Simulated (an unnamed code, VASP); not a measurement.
One calculation of Mg, two programs

File INCAR:

```
ALGO = Normal
EDIFF = 1E-7
EDIFFG = -0.005
ENCUT = 600
GGA = PE
IBRION = 2
ISIF = 3
ISMEAR = -1
LASPH = T
LCHARG = F
LREAL = F
LWAVE = F
NELM = 100
NSW = 60
PREC = Accurate
SIGMA = 0.1
```

The input KPOINTS:

```
k-points
0
Gamma
  14 14 13
```

POSCAR

```
Mg
1.0
    3.0829336494      0.0000000000      0.0000000000
   -1.5414668247      2.6698988586      0.0000000000
    0.0000000000      0.0000000000      2.8979576304
Mg
1
Direct
    0.0000000000      0.0000000000      0.0000000000
```

Input for the unnamed code:

```yaml
crystal:
  lattice:
    - [3.0829336494, 0.0, 0.0]
    - [-1.5414668247, 2.6698988586, 0.0]
    - [0.0, 0.0, 2.8979576304]
  atoms:
    - { symbol: Mg, position: [0.0, 0.0, 0.0] }
kpoints:
  mp_grid: { grid: [14, 14, 13] }
scf:
  occupations: { method: fermi_dirac, width: 0.1 }
hamiltonian:
  xc: pbe
  pseudopotentials: { kind: paw }
output:
  forces: true
  stress: true
relax:
  f_tol: 0.005
  max_steps: 40
  cell: {}
```

Alike in both runs: task relaxation of cell and atoms; functional PBE; k mesh 14 × 14 × 13; occupations fermi-dirac, width 0.1 eV; no spin polarisation.

|  | VASP | unnamed code |
| --- | --- | --- |
| version | VASP 6.6.1 | unnamed code |
| potentials or method | VASP PAW PBE potentials, release 64 (Mg) | PAW with the unnamed code's default frozen-core files, scalar-relativistic |
| plane-wave cutoff (eV) | 600 | 420 |
| valence electrons in the cell | 2 | 10 |

|  | VASP | unnamed code | unnamed code less VASP |
| --- | --- | --- | --- |
| relaxed volume (Å³/atom) | 25.59 | 25.69 | +0.098 |
| relaxed cell length with the largest relative difference (Å) | 3.103 | 3.108 | +0.0050 |
| energy change over the relaxation (meV/atom) | -22 | -23 | -0.8 |

The two sets of potentials don't hold the same shells in valence.

Run times:

- unnamed code: 10 s of wall time on 1 thread of an Arm Neoverse V2, started by `dft run input.yaml --threads 1 --pin off --max-ram 2048MiB --backend cpu --events-out ev --progress --plain --runs-dir out`.

Each run was timed once on a host shared with other jobs, which can slow it. The unnamed code's time covers its whole relaxation, of 7 steps. The unnamed code was a development build.
